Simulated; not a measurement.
Theory: DFT PBE, scalar-relativistic, plane waves, PAW. Settings: cutoff 420 eV, Γ-centred meshes spaced at most about 0.3 Å⁻¹, and about 0.25 Å⁻¹ or finer for metals (2π included), Gaussian smearing. No spin polarisation.

These are static total energies at zero pressure.

Compare these two cells of LaF4, each relaxed at this level.

1.

```yaml
crystal:
  lattice:
    - [-2.81541, 2.81541, 2.01588]
    - [2.81541, -2.81541, 2.01588]
    - [2.81541, 2.81541, -2.01588]
  atoms:
    - { symbol: La, position: [0.00000, 0.00000, 0.00000] }
    - { symbol: F, position: [0.38921, 0.21848, 0.60769] }
    - { symbol: F, position: [0.21848, 0.61079, 0.82927] }
    - { symbol: F, position: [0.61079, 0.78152, 0.39231] }
    - { symbol: F, position: [0.78152, 0.38921, 0.17073] }
```

2.

```yaml
crystal:
  lattice:
    - [0.00000, 3.57068, 5.01432]
    - [2.11840, 0.00000, 5.01432]
    - [2.11840, 3.57068, 0.00000]
  atoms:
    - { symbol: La, position: [0.50000, 0.50000, 0.50000] }
    - { symbol: F, position: [0.00000, 0.50000, 0.50000] }
    - { symbol: F, position: [0.50000, 0.00000, 0.00000] }
    - { symbol: F, position: [0.83602, 0.16398, 0.83602] }
    - { symbol: F, position: [0.16398, 0.83602, 0.16398] }
```

**Question.** Which would you expect to be lower, and how large is the difference?

**Answer.** Cell 1 is lower, by 112 meV/atom. Cell 1 has space group I4/m (No. 87), 12.8 Å³/atom and no gap on its mesh; cell 2 has space group Fmmm (No. 69), 15.2 Å³/atom and no gap. Counting F atoms around La (those within 1.25 times the shortest such distance or 1.15 times the sum of covalent radii), cell 1 has La 12 and cell 2 has La 6. The denser one is the lower, and pressure would at first widen the difference. Both come from invented guesses. The lowest form computed isn't among them: it has space group Im-3m (No. 229), 17.6 Å³/atom and lies 58 meV/atom below the best shown.

In I4/m, Fmmm an odd number of electrons in the primitive cell allows no gap without spin; a larger cell or a magnetic state could open one. A magnetic state wasn't ruled out in cells without spin, among them I4/m, Fmmm. Cells relaxed within their symmetry can be saddle points. Some types were kept out of the candidates beforehand, so the set may lack a known form.
